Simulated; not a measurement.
## Trial structures of Ga3O2: starts and ends

Method: DFT PBE, scalar-relativistic, plane waves, PAW. All cells share a 420 eV cutoff and Γ-centred k meshes spaced at most about 0.3 Å⁻¹ (about 0.25 or finer for metals, 2π included). No spin polarisation in the final relaxations.

Each guess was relaxed in cell and atoms at zero pressure, within the symmetry of its start. These are static total energies at zero pressure. Coordination counts O atoms around Ga (those within 1.25 times the shortest such distance or 1.15 times the sum of covalent radii; the shortest distance is added where it is long for a bond; a slash parts the counts of unlike sites).

```csv
guess,made from,start group,V start (Å³/atom),end group,V end (Å³/atom),coordination at the end,gap on mesh (eV),E over the lowest end (meV/atom)
1,random cell,P4/mmm,17.9,P4/mmm,20.5,Ga 1/8 from 4.2 Å,0,1043
2,Mg3Bi2 type,P-3m1,18.3,P-3m1,14.7,Ga 3/6 from 3.1 Å,0,55
3,random cell,Pm-3m,14.2,Pm-3m,17.0,Ga 2,0,1004
4,random cell,P4/mmm,17.4,?,?,?,?,?
5,random cell,Fmm2,17.4,Fmm2,16.2,Ga 2,0,0
6,Li3In2 type,R-3m,16.4,R-3m,15.7,Ga 1/6 from 2.6 Å,0,571
```

Guess 4 as it starts:

```cif
data_structure
_symmetry_space_group_name_H-M 'P4/mmm'
_symmetry_Int_Tables_number 123
_cell_length_a 3.6177
_cell_length_b 3.6177
_cell_length_c 6.6330
_cell_angle_alpha 90.000
_cell_angle_beta 90.000
_cell_angle_gamma 90.000
_cell_volume 86.81
loop_
_atom_site_label
_atom_site_type_symbol
_atom_site_symmetry_multiplicity
_atom_site_Wyckoff_symbol
_atom_site_fract_x
_atom_site_fract_y
_atom_site_fract_z
_atom_site_occupancy
Ga1 Ga 1 d 0.50000 0.50000 0.50000 1
Ga2 Ga 2 g 0.00000 0.00000 0.24364 1
O1 O 2 e 0.00000 0.50000 0.50000 1
```

Q: Fill in the missing row: what does this guess relax into, and where does it rank?

A: It ends in space group P4/mmm (No. 123), with a = 3.985 Å, c = 6.551 Å, 20.8 Å³/atom and no gap. It lies 0.41 eV/atom over the lowest end, above guess 2 and below guess 6. Counting O atoms around Ga, this end has Ga 4/4 from 2.6 Å and the lowest (guess 5) has Ga 2.

```yaml
crystal:
  lattice:
    - [3.98549, 0.00000, 0.00000]
    - [0.00000, 3.98549, 0.00000]
    - [0.00000, 0.00000, 6.55111]
  atoms:
    - { symbol: Ga, position: [0.50000, 0.50000, 0.50000] }
    - { symbol: Ga, position: [0.00000, 0.00000, 0.25286] }
    - { symbol: Ga, position: [0.00000, 0.00000, 0.74714] }
    - { symbol: O, position: [0.00000, 0.50000, 0.50000] }
    - { symbol: O, position: [0.50000, 0.00000, 0.50000] }
```

The zero of energy is the elements' standard structures at the same level (O₂ as a molecule); no fitted shifts are applied.

Q: Is the lowest end bound against the elements?

A: Yes: its formation energy is −0.95 eV/atom. It lies below the elements, which doesn't yet make it stable against other compounds or structures.

No dispersion correction is applied, so the spacing and binding between layers, chains or molecules are poorly described (P-3m1, P4/mmm at 20.8 Å³/atom), and this can change margins and order among such cells. In Fmm2, P-3m1, P4/mmm at 20.8 Å³/atom, R-3m, Pm-3m and others an odd number of electrons in the primitive cell allows no gap without spin; a larger cell or a magnetic state could open one. A magnetic state wasn't ruled out in cells without spin, among them R-3m. Cells relaxed within their symmetry can be saddle points. A lower structure may well exist outside this small set. Some candidate types were left out of the draw beforehand, so a known form may be missing.

Cost: 6 of the runs behind this (PBE cell relaxation; inputs of 5 atoms) took 21 s to 5.4 min of wall time each (median 1.9 min), on one thread of Intel Xeon Platinum 8259CL (Skylake/Cascade Lake). Launch command: `dft run input.yaml --threads 1 --pin off --max-ram 2560MiB --backend cpu --events-out ev --progress --plain --runs-dir out`. The hosts were shared with other jobs. The program was a development build.
